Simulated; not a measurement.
## Sn5H (P-3m1) at 2 levels of theory

One geometry, relaxed with PBE; plane waves with PAW potentials, scalar-relativistic. No spin polarisation. Gaps are the least over mesh and band path; pressure is positive in compression.

Space group P-3m1 (No. 164). a = 4.710 Å, b = 4.710 Å, c = 20.851 Å, α = 90.00°, β = 90.00°, γ = 120.00°
| atom | site | symmetry | x | y | z |
| --- | --- | --- | --- | --- | --- |
| Sn | 2d | 3m. | 0.6667 | 0.3333 | 0.3872 |
| Sn | 2c | 3m. | 0.0000 | 0.0000 | 0.7934 |
| Sn | 2c | 3m. | 0.0000 | 0.0000 | 0.6560 |
| Sn | 2d | 3m. | 0.6667 | 0.3333 | 0.8392 |
| Sn | 2d | 3m. | 0.3333 | 0.6667 | 0.0229 |
| H | 2d | 3m. | 0.6667 | 0.3333 | 0.4709 |

```
level  cutoff (eV)   k mesh  gap (eV)  pressure (GPa)
  PBE          420  12×12×2      0.03             0.0
```

What comes out on the same cell with r2SCAN?

```csv
level,cutoff (eV),k mesh,gap (eV),pressure (GPa)
r2SCAN,500,12×12×2,0,-1.5
```

The cell holds layers, chains or molecules and no dispersion correction was added, so their binding is poorly described. The smearing is narrow for a metal on this mesh.

The cell was found from a proposed guess, not taken from experiment.

Wall-clock times with 12 atoms in the input, where recorded: PBE cell relaxation (2 runs), 42 s to 7.7 min each on one thread of Arm Neoverse V2; PBE single point, 7.1 min on one thread of Arm Neoverse V2; r2SCAN single point, 13 min on one thread of Arm Neoverse V1. This isn't a like-for-like benchmark. The hosts were shared with other jobs. The program was a development build.
